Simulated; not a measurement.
## B started in the widest void in 4H-SiC, 97 atoms, charge +2

The calculation used DFT, PBEsol, PAW, plane waves.

Command:

```sh
dft run in.yaml --threads 7 --pin off --max-ram 13300MiB --runs-dir r --events-out ev --progress --plain
```

The input less its lattice and atoms (starting moments on atoms near the defect: 1 μB in all):

```yaml
crystal:
  symmetry: { detect: false }
kpoints:
  mp_grid: { grid: [1, 1, 1], shift: [0.25, 0.25, 0.25] }
hamiltonian:
  xc: pbesol
total_charge: 2
magnetization:
  spin_polarized: true
scf:
  occupations: { method: fermi_dirac, width: 0.01 }
relax:
  f_tol: 0.03
  max_steps: 80
  escape_saddle: false
  adjacent_minimum: "off"
output:
  forces: true
  eigenvalues: true
  populations: true
  charged_corrections: { epsilon: 9.7 }
```

Start:

```
Si C B
1.0
     9.23420    0.00000    0.00000
     0.00000   10.66274    0.00000
     0.00000    0.00000   10.07595
Si C B
48 48 1
Direct
  0.99683 0.99884 0.49857
  0.32979 0.00214 0.49998
  0.16758 0.24990 0.50080
  0.99839 0.50264 0.49942
  0.66622 0.00141 0.50190
  0.49746 0.24835 0.49730
  0.33587 0.50082 0.50204
  0.16769 0.74691 0.50096
  0.83371 0.25136 0.49733
  0.66677 0.50197 0.49806
  0.50197 0.75086 0.50196
  0.83525 0.75278 0.50107
  0.00178 0.16420 0.24959
  0.33813 0.16714 0.25046
  0.16541 0.41412 0.24640
  0.99762 0.66734 0.24743
  0.66632 0.16725 0.25148
  0.50017 0.41777 0.24813
  0.33596 0.66627 0.24873
  0.17001 0.91707 0.24867
  0.83303 0.41561 0.24958
  0.66779 0.66625 0.25281
  0.49933 0.91969 0.24923
  0.83510 0.91676 0.24777
  0.16741 0.08174 0.75070
  0.00274 0.33259 0.75202
  0.50050 0.07838 0.74974
  0.33522 0.33694 0.75016
  0.16577 0.58286 0.75035
  0.00047 0.83288 0.74891
  0.83418 0.08536 0.74590
  0.66382 0.33423 0.75105
  0.49969 0.58690 0.74784
  0.33565 0.83394 0.75103
  0.83392 0.58357 0.74736
  0.66274 0.83667 0.75104
  0.00020 0.00184 0.99901
  0.33220 0.99902 0.00086
  0.16724 0.24946 0.99895
  0.00238 0.50178 0.99611
  0.66955 0.00017 0.00127
  0.49826 0.25322 0.00290
  0.33370 0.49745 0.00024
  0.16640 0.74701 0.99575
  0.83335 0.25143 0.99538
  0.66764 0.50008 0.99976
  0.50170 0.75055 0.00087
  0.83120 0.74936 0.00128
  0.00123 0.00100 0.18378
  0.33229 0.00257 0.18755
  0.16706 0.25124 0.18808
  0.00067 0.50082 0.18910
  0.66466 0.00114 0.18950
  0.49440 0.24893 0.18717
  0.33527 0.50136 0.18533
  0.16478 0.74830 0.18901
  0.83270 0.25027 0.18816
  0.66471 0.50170 0.18834
  0.49926 0.74815 0.18701
  0.83420 0.74826 0.18846
  0.00147 0.99807 0.68695
  0.33365 0.99675 0.68998
  0.16353 0.25010 0.68704
  0.00267 0.49825 0.69159
  0.66632 0.99748 0.68581
  0.49837 0.24764 0.68840
  0.33142 0.50132 0.68712
  0.16786 0.74924 0.68785
  0.83343 0.24842 0.68623
  0.66619 0.49981 0.68823
  0.49899 0.75008 0.68867
  0.83013 0.74482 0.68938
  0.99812 0.16664 0.43924
  0.32916 0.16715 0.44204
  0.16843 0.41344 0.43652
  0.99870 0.66380 0.43896
  0.66510 0.16955 0.43855
  0.50041 0.42053 0.43738
  0.33422 0.67026 0.43555
  0.16771 0.91703 0.43821
  0.83464 0.41880 0.43747
  0.66719 0.66788 0.43988
  0.49727 0.91719 0.43498
  0.83303 0.91477 0.43833
  0.16698 0.08258 0.94088
  0.00247 0.33440 0.93833
  0.49946 0.08408 0.93542
  0.33109 0.33248 0.93689
  0.16245 0.58189 0.93673
  0.00165 0.82924 0.93611
  0.83792 0.08176 0.93751
  0.66729 0.33216 0.94162
  0.50087 0.58514 0.94044
  0.33319 0.83069 0.94091
  0.83146 0.58285 0.94195
  0.66689 0.83478 0.93561
  0.87620 0.60572 0.34462
```

Steps:

| step | energy less the first (eV) | largest force component (eV/Å) |
| --- | --- | --- |
| start | 0.000 | 8.999 |
| 1 | -2.910 | 4.538 |
| 2 | -4.344 | 2.573 |
| 3 | -4.986 | 2.017 |
| 4 | -5.518 | 1.286 |
| 5 | -5.743 | 0.274 |
| 6 | -5.763 | 0.107 |
| 7 | -5.765 | 0.021 |

End:

```
Si C B
1.0
     9.23420    0.00000    0.00000
     0.00000   10.66274    0.00000
     0.00000    0.00000   10.07595
Si C B
48 48 1
Direct
  0.00108 0.00308 0.49969
  0.33392 0.99761 0.49939
  0.16899 0.24798 0.49989
  0.01362 0.49333 0.50872
  0.66671 0.00308 0.49969
  0.49872 0.24797 0.49987
  0.33391 0.49992 0.50019
  0.16735 0.75054 0.50084
  0.83390 0.25095 0.50097
  0.65407 0.49315 0.50899
  0.50057 0.75031 0.50068
  0.83415 0.76418 0.50862
  0.00057 0.16764 0.24830
  0.33368 0.16582 0.24852
  0.16795 0.41610 0.24709
  0.99902 0.66626 0.24251
  0.66677 0.16762 0.24825
  0.49957 0.41613 0.24707
  0.33372 0.66668 0.24786
  0.16667 0.91693 0.24824
  0.83381 0.41824 0.24241
  0.66838 0.66632 0.24242
  0.50073 0.91686 0.24815
  0.83371 0.91844 0.24710
  0.16762 0.08337 0.74975
  0.00133 0.33173 0.75129
  0.49974 0.08343 0.74977
  0.33363 0.33312 0.75012
  0.16859 0.58380 0.75136
  0.00165 0.83540 0.75110
  0.83367 0.08385 0.74950
  0.66599 0.33172 0.75141
  0.49859 0.58382 0.75151
  0.33366 0.83368 0.74899
  0.83369 0.58371 0.75025
  0.66572 0.83542 0.75107
  0.00061 0.00092 0.99917
  0.33371 0.99997 0.99899
  0.16752 0.24973 0.99922
  0.00110 0.49967 0.99734
  0.66670 0.00093 0.99915
  0.49976 0.24978 0.99925
  0.33366 0.49987 0.99930
  0.16729 0.75036 0.99884
  0.83366 0.24991 0.99895
  0.66629 0.49971 0.99745
  0.50003 0.75043 0.99891
  0.83366 0.75131 0.99736
  0.00061 0.00099 0.18672
  0.33372 0.99942 0.18657
  0.16751 0.24981 0.18661
  0.00213 0.49940 0.18437
  0.66683 0.00096 0.18669
  0.49988 0.24986 0.18663
  0.33375 0.50028 0.18668
  0.16721 0.75026 0.18664
  0.83366 0.25037 0.18649
  0.66553 0.49941 0.18453
  0.50033 0.75015 0.18651
  0.83372 0.75219 0.18451
  0.00032 0.00099 0.68643
  0.33366 0.99951 0.68622
  0.16741 0.24992 0.68661
  0.00122 0.49964 0.69000
  0.66689 0.00101 0.68642
  0.49980 0.24998 0.68662
  0.33355 0.50000 0.68675
  0.16583 0.74952 0.68636
  0.83357 0.25174 0.68655
  0.66592 0.49964 0.69018
  0.50143 0.74945 0.68629
  0.83362 0.75148 0.68994
  0.99978 0.17020 0.43679
  0.33383 0.16400 0.43675
  0.17043 0.41475 0.43598
  0.98914 0.66111 0.43499
  0.66781 0.17024 0.43675
  0.49739 0.41472 0.43595
  0.33398 0.66614 0.43681
  0.16469 0.91525 0.43677
  0.83380 0.42879 0.43491
  0.67853 0.66097 0.43500
  0.50301 0.91517 0.43673
  0.83384 0.92119 0.43593
  0.16735 0.08339 0.93722
  0.00053 0.33287 0.93760
  0.50002 0.08347 0.93724
  0.33364 0.33360 0.93746
  0.16749 0.58374 0.93758
  0.00095 0.83409 0.93754
  0.83366 0.08372 0.93705
  0.66678 0.33293 0.93771
  0.49989 0.58375 0.93771
  0.33375 0.83317 0.93659
  0.83367 0.58367 0.93705
  0.66639 0.83412 0.93749
  0.83345 0.58359 0.41265
```

The run converged.

Time: 5.7 min of wall time on 7 threads of a Neoverse-V2 processor, on a host shared with other runs; peak host memory 3.2 GiB.

Question: How much energy did the relaxation gain, and which atom moved most?

Answer: 5.76 eV in 7 steps, from a start with small random displacements (neighbours that lie too close to an added atom are first pushed off); atom 97 (B) moved 0.83 Å, the median atom 0.04 Å (drift of the whole cell removed).

The moment started at 1 μB and ended at 1.0 μB; no other spin state is shown. The one k point has no symmetry partners, which can distort the end along one axis.
